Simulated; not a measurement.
Computed with DFT PBE, scalar-relativistic, plane waves, PAW. Settings: cutoff 420 eV, Γ-centred meshes spaced at most about 0.3 Å⁻¹, and about 0.25 Å⁻¹ or finer for metals (2π included), Gaussian smearing. No spin polarisation.

These are static total energies at zero pressure.

Two relaxed structures of Sn2Bi3O3:

A.

```
CELL_PARAMETERS angstrom
-1.96076 1.96076 11.14230
1.96076 -1.96076 11.14230
1.96076 1.96076 -11.14230
ATOMIC_POSITIONS crystal
Sn 0.59878 0.59878 0.00000
Sn 0.40122 0.40122 0.00000
Bi 0.19096 0.19096 0.00000
Bi 0.80904 0.80904 0.00000
Bi 0.00000 0.00000 0.00000
O 0.75000 0.25000 0.50000
O 0.25000 0.75000 0.50000
O 0.50000 0.50000 0.00000
```

B.

```
CELL_PARAMETERS angstrom
-1.86171 1.86171 12.53400
1.86171 -1.86171 12.53400
1.86171 1.86171 -12.53400
ATOMIC_POSITIONS crystal
Sn 0.20127 0.20127 0.00000
Sn 0.79873 0.79873 0.00000
Bi 0.40138 0.40138 0.00000
Bi 0.59862 0.59862 0.00000
Bi 0.00000 0.00000 0.00000
O 0.75000 0.25000 0.50000
O 0.25000 0.75000 0.50000
O 0.50000 0.50000 0.00000
```

Question: Which placement of the atoms is lower in energy, and by how much?

Answer: B is lower, by 155 meV/atom. The two share one framework of sites and differ in which element sits where. A has space group I4/mmm (No. 139), 21.4 Å³/atom and no gap on its mesh; B has space group I4/mmm (No. 139), 21.7 Å³/atom and no gap. Counting O atoms around Bi and Sn (those within 1.25 times the shortest such distance or 1.15 times the sum of covalent radii, 1.27 where that leaves under three; the shortest distance is added where it exceeds 1.18 times the sum of covalent radii; a slash parts the counts of unlike sites), A has Sn 1, Bi 4/4 from 2.8 Å and B has Sn 4, Bi 1/4 from 2.6 Å. In A, around Sn lies 1 O at 2.20 Å; Bi on a site of symmetry 4mm is surrounded by 4 O at 2.36 Å; O on a site of symmetry -4m2 has 4 Bi at 2.36 Å and 4 O at 2.77 Å; 2 more sites not described. In B, Sn is surrounded by 4 O at 2.23 Å; Bi on a site of symmetry 4mm is surrounded by 1 O at 2.47 Å; around O on a site of symmetry -4m2 lie 4 Sn at 2.23 Å and 4 O at 2.63 Å; 2 more sites not described. Both come from invented guesses.

Weakly bound directions are ill-defined at this level, which has no dispersion term (I4/mmm at 21.7 Å³/atom), and this can change margins and order among such cells. These runs have no spin–orbit coupling, which can matter for Bi. In I4/mmm at 21.4 Å³/atom, I4/mmm at 21.7 Å³/atom an odd number of electrons in the primitive cell allows no gap without spin; a larger cell or a magnetic state could open one. Cells relaxed within their symmetry can be saddle points.
